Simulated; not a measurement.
Level of theory: DFT PBE, scalar-relativistic, plane waves, PAW. Settings: cutoff 420 eV, Γ-centred meshes spaced at most about 0.3 Å⁻¹, and about 0.25 Å⁻¹ or finer for metals (2π included), Gaussian smearing. No spin polarisation.

All energies are static (0 K, no zero-point motion).

Two forms of Zr₃SnSe were relaxed alike.

A.

```xyz
5
Lattice="4.9822 0.0000 0.0000 0.0000 4.9822 0.0000 0.0000 0.0000 4.9822" Properties=species:S:1:pos:R:3 pbc="T T T"
Zr    0.0000    2.4911    2.4911
Zr    2.4911    0.0000    2.4911
Zr    2.4911    2.4911    0.0000
Sn    0.0000    0.0000    0.0000
Se    2.4911    2.4911    2.4911
```

B.

```xyz
5
Lattice="5.5134 0.0000 0.0000 0.0000 5.5134 0.0000 0.0000 0.0000 4.9548" Properties=species:S:1:pos:R:3 pbc="T T T"
Zr    2.7567    2.7567    0.0000
Zr    0.0000    2.7567    2.4774
Zr    2.7567    0.0000    2.4774
Sn    0.0000    0.0000    2.4774
Se    2.7567    2.7567    2.4774
```

Question: Which form is favoured at zero pressure, and by what margin per atom?

Answer: A is lower, by 0.40 eV/atom. A has the antiperovskite type, space group Pm-3m (No. 221), 24.7 Å³/atom and no gap on its mesh; B has space group P4/mmm (No. 123), 30.1 Å³/atom and no gap. The denser one is the lower, and pressure would at first widen the difference. In A, Zr is surrounded by 2 Se at 2.49 Å, 4 Sn at 3.52 Å and 8 Zr at 3.52 Å; Sn has 12 Zr at 3.52 Å; around Se lie 6 Zr at 2.49 Å. In B, Zr on a site of symmetry 4/mmm has 2 Se at 2.48 Å and 8 Zr at 3.71 Å; around Sn lie 4 Zr at 2.76 Å; around Se lie 2 Zr at 2.48 Å and 4 Zr at 2.76 Å; 1 more site not described. Both come from invented guesses. The lowest form computed isn't among them: it has space group P4mm (No. 99), 25.6 Å³/atom and lies 0.36 eV/atom below the best shown.

Cells relaxed within their symmetry can be saddle points. Some structure types and database cells were kept out of the candidates from the start, so a known form may be missing.
